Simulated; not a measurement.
**(110) slabs of zincblende AlN: levels below vacuum by thickness and ending**

Calculated with an electronic-structure code (density functional theory, PAW, plane waves); no spin–orbit coupling unless a column names it. Both faces alike, 1×1 cell, over 10 Å of vacuum, atoms relaxed with PBEsol at the bulk lattice; levels by HSE06 on a 4×3×1 mesh. Either level can be a surface state, most often on bare faces.

```tsv
ending	thickness as cut (Å)	top filled level below vacuum (eV)	lowest empty level below vacuum (eV)	gap (eV)	PBEsol gap (eV)
bare	7.7	6.46	2.57	3.88	2.63
bare	10.8	6.44	2.46	3.98	2.72
bare	23.2	6.44	2.39	4.05	2.72
```

Question: Estimate the row for the slab of 13.9 Å, ending bare.

Answer: The run gave: ending bare; thickness as cut (Å) 13.9; top filled level below vacuum (eV) 6.44; lowest empty level below vacuum (eV) 2.42; gap (eV) 4.03; PBEsol gap (eV) 2.77.

The HSE06 gap widens slightly with thickness, from 3.88 to 4.05 eV, whereas quantum confinement alone would make it shrink. Nearly all of the change comes from the lowest empty level, which moves towards vacuum while the top filled level hardly shifts. Together with a gap well below that of bulk zincblende AlN, this suggests that surface states set the gap. On the nonpolar (110) face, charge passes from cation to anion dangling bonds, leaving filled N-derived and empty Al-derived states. The empty states are more diffuse, so in the thinnest slab they probably couple through the film, which pushes the lowest one down; this coupling fades as the faces separate.

The PBEsol gaps follow the same course only up to 13.9 Å, then fall back from 2.77 to 2.72 eV in the thickest slab, so the small final rise in HSE06 is weak evidence for a continuing trend. The near-constant filled level points to a converged surface property, and shouldn't be read as the bulk valence-band edge.

Cost: 11 of the runs behind this (inputs of 2 to 32 atoms) needed 2.1 s to 2.9 min of wall time each (median 4.2 s), on 7 to 8 threads of Arm Neoverse V2, plus one NVIDIA GB300 GPU for 9 of the runs. For example: PBEsol single point (2 atoms), 2.1 s on one NVIDIA GB300 GPU, with 8 threads; HSE06 single point (4 runs, 2 to 32 atoms), 6.4 s to 2.9 min each on 7 to 8 threads, plus one NVIDIA GB300 GPU for 3 of the runs. This isn't a like-for-like benchmark. The hosts were shared with other jobs. The program was a development build.
